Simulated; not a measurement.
The elements of this relaxed trial crystal are hidden behind letters.

```
lattice vectors (Å)
   6.0433    0.0000    0.0000
   0.0000    6.0433    0.0000
   0.0000    0.0000    6.0433
fractional positions
X 0.0000 0.0000 0.5000
X 0.0000 0.5000 0.0000
X 0.5000 0.0000 0.0000
Z 0.5000 0.5000 0.5000
Q 0.7558 0.7558 0.2442
Q 0.7558 0.2442 0.7558
Q 0.2442 0.7558 0.7558
Q 0.2442 0.2442 0.2442
```

Level of theory: DFT PBE, scalar-relativistic, plane waves, PAW. Cutoff 420 eV, Γ-centred 6×6×6 mesh (8-atom cell), Gaussian smearing of 0.02 eV, no spin polarisation.

```
Space group                              : P-43m (No. 215)
Conventional cell                        : a = 6.043 Å
Volume per atom                          : 27.59 Å³
Density                                  : 3.77 g/cm³
Energy over the elements                 : −1.099 eV/atom
Gap on the 6×6×6 mesh of the 8-atom cell : 1.93 eV
```

Energies are uncorrected and count from the elements' standard states at the same level.

Problem. X is an s-block element of period 3, Z is a d-block element of period 5 and Q is a p-block element of period 4. Which elements are they?

Solution. X = Mg, Z = Cd, Q = Se, so the formula is Mg3CdSe4. Density times volume gives a mean mass of 3.77 × 27.59/1.6605 = 62.6 u per atom, and this set has 62.7 u. Around Mg lie 4 Se at 2.60 Å; Cd has 4 Se at 2.68 Å; Se has 3 Mg at 2.60 Å and 1 Cd at 2.68 Å. Other sets within the hints have nearly the same mass, so mass alone doesn't settle it; this one was computed.

Kohn–Sham gaps at this level usually fall short of measured ones. A later test with randomly moved atoms came back to the same energy, though modes that don't fit the test's cell weren't probed.

Of two of the runs behind this (PBE cell relaxation; inputs of 8 atoms), the shorter needed 8.6 s of wall time and the longer 44 s, on one thread of Intel Xeon Platinum 8559C (Emerald Rapids). Launch command: `dft run input.yaml --threads 1 --pin off --max-ram 2560MiB --backend cpu --events-out ev --progress --plain --runs-dir out`. The hosts were shared, and the program was a development build.
